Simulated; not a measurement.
All numbers below come from DFT PBE, scalar-relativistic, plane waves, PAW. All cells share a 420 eV cutoff and Γ-centred k meshes spaced about 0.3 Å⁻¹ or finer (0.25 for metals, 2π included). No spin polarisation.

This relaxed Ti₄Mo cell comes from a structure search over trial cells.

Space group I4/m (No. 87). a = 7.254 Å, b = 7.254 Å, c = 3.210 Å, α = 90.00°, β = 90.00°, γ = 90.00°
```
atom  site  symmetry       x       y       z
  Ti    8h       m.. 0.0906  0.7195  0.5000
  Mo    2a     4/m.. 0.0000  0.0000  0.0000
```

Q: Is this structure dynamically stable?

A: As far as tested, yes. The phonons at Γ show no imaginary mode. (Phonon run: 10×10×10 k mesh, Gaussian smearing of 0.10 eV.) After random moves of the atoms it relaxes back. Other q points weren't tested. The optical modes at Γ run from 78 to 255 cm⁻¹. Around Ti lie 2 Mo at 2.67 Å, 8 Ti at 2.85–3.02 Å, 2 Ti at 3.21 Å, 1 Mo at 3.37 Å and 1 Ti at 3.45 Å; Mo has 8 Ti at 2.67 Å, 2 Mo at 3.21 Å and 4 Ti at 3.37 Å.

The cell is a metal run without spin; a magnetic state may lie lower. Phonons of metals hang on the k mesh and the smearing.

Wall time of the runs, where recorded: PBE cell relaxation (5 atoms), 50 s on one thread; PBE phonon run, 1.8 min on 3 threads. They ran on Intel Xeon 6975P-C (Granite Rapids). The times give a sense of scale, and aren't a controlled comparison. The hosts were shared, so the times are rough. The program was a development build.
